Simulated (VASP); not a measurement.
The system is KFeO2.

```xyz
4
Lattice="2.4760 -2.9019 0.0000 2.4760 2.9019 0.0000 0.0000 0.0000 5.2307" Properties=species:S:1:pos:R:3 pbc="T T T"
K     2.4760    0.0000    0.0000
Fe    0.0000    0.0000    2.6153
O     0.0000    0.0000    4.2779
O     0.0000    0.0000    0.9528
```

The cell was built by a generator and needn't be a form met in nature.

| Quantity | Value |
| --- | --- |
| Program | VASP 6.6.1 |
| Task | relaxation of cell and atoms |
| Functional | PBE |
| Potentials or basis | VASP PAW PBE potentials, release 64 (K_sv, Fe, O) |
| Cutoff | 520 eV |
| k mesh | 4 × 4 × 3 |
| Occupations | gaussian, width 0.15 eV |
| Spin | collinear spin, ferromagnetic start |
| Starting moments | [0.0, 3.0, 0.0, 0.0] μB |

At the start: pressure 7.0 GPa; volume 18.79 Å³/atom.

Task: Where does the relaxation end?

Result: Over 24 steps the energy falls by 363.3 meV/atom and the volume is 17.50 Å³/atom (-6.9 %); space group Cmmm (No. 65, to 0.05 Å); moment 2.46 μB per cell.

The path:
```
step  energy change (eV)  largest force (eV/Å)  pressure (GPa)  volume (Å³)
   1              0.0000                0.6593            7.02        75.17
   2             -0.3461                3.1858           -5.18        84.09
   3             -0.4157                2.7186           -1.90        81.30
   4             -1.0462                1.7743           -2.59        84.10
   5             -1.2300                0.2329           -1.90        85.81
   6             -1.2401                0.2632           -1.13        86.29
   7             -1.2946                0.2939           -3.07        84.92
   8             -1.2964                0.4312           -3.81        84.41
   9             -1.3296                0.2484           -3.63        82.50
  10             -1.3819                0.3772           -2.20        76.82
  11             -1.3839                0.4813           -2.05        75.90
  12             -1.3817                0.7168           -1.29        74.06
  13             -1.3841                0.5509           -1.64        75.34
  14             -1.3842                0.4987           -1.46        75.64
  15             -1.4019                0.4857           -1.71        74.80
  16             -1.4320                0.3985           -1.02        72.98
  17             -1.4505                0.1606            0.71        69.42
  18             -1.4516                0.1732            1.04        69.84
  19             -1.4473                0.3076            0.16        71.40
  20             -1.4511                0.2504            0.16        70.53
  21             -1.4516                0.2318            0.11        70.20
  22             -1.4517                0.2111            0.31        70.02
  23             -1.4473                0.4566           -0.93        69.99
  24             -1.4534                0.0425           -0.17        70.01
```

Final structure:
```xyz
4
Lattice="2.3084 -2.3860 0.0000 2.3084 2.3860 0.0000 0.0000 0.0000 6.3553" Properties=species:S:1:pos:R:3 pbc="T T T"
K     2.3084    0.0000    0.0000
Fe    0.0000    0.0000    3.1776
O     0.0000    0.0000    4.8515
O     0.0000    0.0000    1.5038
```

Caveat: the k mesh is coarse (spacing up to 0.42 Å⁻¹), so the values aren't converged; a cell with one magnetic atom can't hold antiferromagnetic order, which such compounds often take.

Time and hardware: the PBE cell relaxation behind this (4 atoms in its input) took 3.8 min of wall time on one MPI rank of Intel Xeon Platinum 8488C (Sapphire Rapids). The command was `mpirun -np 1 vasp_std > vasp.out`. The host was shared with other jobs.
